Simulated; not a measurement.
SrTiO3, SrZrO3, SrHfO3: one prototype (cubic perovskite), with Ti, Zr, Hf on the same site. Each was relaxed with r2SCAN in a PAW code, and the gaps are read on those cells (d direct, i indirect). Simulated, non-magnetic, generated structures, which need not be known phases.

| compound | a (Å) | gap, PBE (eV) | gap, r2SCAN (eV) | gap, HSE06 (eV) | mean ε∞, r2SCAN |
| --- | --- | --- | --- | --- | --- |
| SrTiO3 | 3.907 | 1.88 i (R → Γ) | 2.26 i (R → Γ) | 3.32 i (R → Γ) | 5.6 |
| SrHfO3 | 4.118 | 3.82 i (R → Γ) | 4.37 i (R → Γ) | 5.36 i (R → Γ) | 4.1 |

Q: Fill in the row for SrZrO3.

A:
```json
{"compound": "SrZrO3", "a (Å)": "4.148", "gap, PBE (eV)": "3.36 i (R → Γ)", "gap, r2SCAN (eV)": "3.90 i (R → Γ)", "gap, HSE06 (eV)": "4.86 i (R → Γ)", "mean ε∞, r2SCAN": "4.2"}
```
Sr has 12 O at 2.93 Å; Zr has 6 O at 2.07 Å; O has 2 Zr at 2.07 Å and 4 Sr at 2.93 Å.

Spin-orbit coupling is left out, which matters wherever the heavy atoms make up the band edges.

The meshes of the hybrids are coarse, so their gaps aren't converged to the digits shown.

Cost: 21 timed runs behind this (inputs of 5 atoms) took 2.2 to 52 s of wall time each (median 9.8 s), on 2 to 4 threads of AMD EPYC 7R13 (Zen 3) or Arm Neoverse N1, plus one NVIDIA H100 GPU for 2 of the runs. The hosts were shared with other jobs. The program was a development build.
